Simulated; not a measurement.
Single sheet of Nb₂N (a trial structure of the M2X type):

```xyz
3
Lattice="3.1165 0.0000 0.0000 -1.5582 2.6990 0.0000 0.0000 0.0000 30.0000" Properties=species:S:1:pos:R:3 pbc="T T F"
Nb    0.0000    1.7993   16.1309
Nb    1.5582    0.8997   13.8691
N     0.0000    0.0000   15.0000
```

All numbers below come from DFT PBE+D3(BJ), scalar-relativistic, plane waves, PAW. Cutoff 420 eV; k points 18×18×1 on the computed 6-atom cell (Γ-centred); Gaussian smearing, width 0.10 eV; no spin polarisation. No periodic images along c.

Two copies are stacked at this cell; shifts count in fractions of a and b, turns are about the origin, and heights relax. Binding counts from two free sheets, negative where bound; one atom of each layer keeps its place in the plane.

(1) Order the stackings from most to least strongly bound.
A. Upper layer shifted by (0, 0)
B. Upper layer shifted by (0.333, 0.667)
C. Upper layer shifted by (0.667, 0.333)

Spin polarisation was left out, and a magnetic state may lie lower.

Results:

(1) A (-404.4 meV/Å²), B (-352.3 meV/Å²), C (-237.0 meV/Å²).

Wall times, where recorded: PBE+D3(BJ) cell relaxation (3 atoms), 76 s on one thread of Intel Xeon Platinum 8259CL (Skylake/Cascade Lake); PBE+D3(BJ) relaxation (3 runs, 6 atoms), 7.6 to 11 min each on 2 threads of AMD EPYC 7571. Each time covers all that its run computed. The hosts were shared with other jobs. The program was a development build.
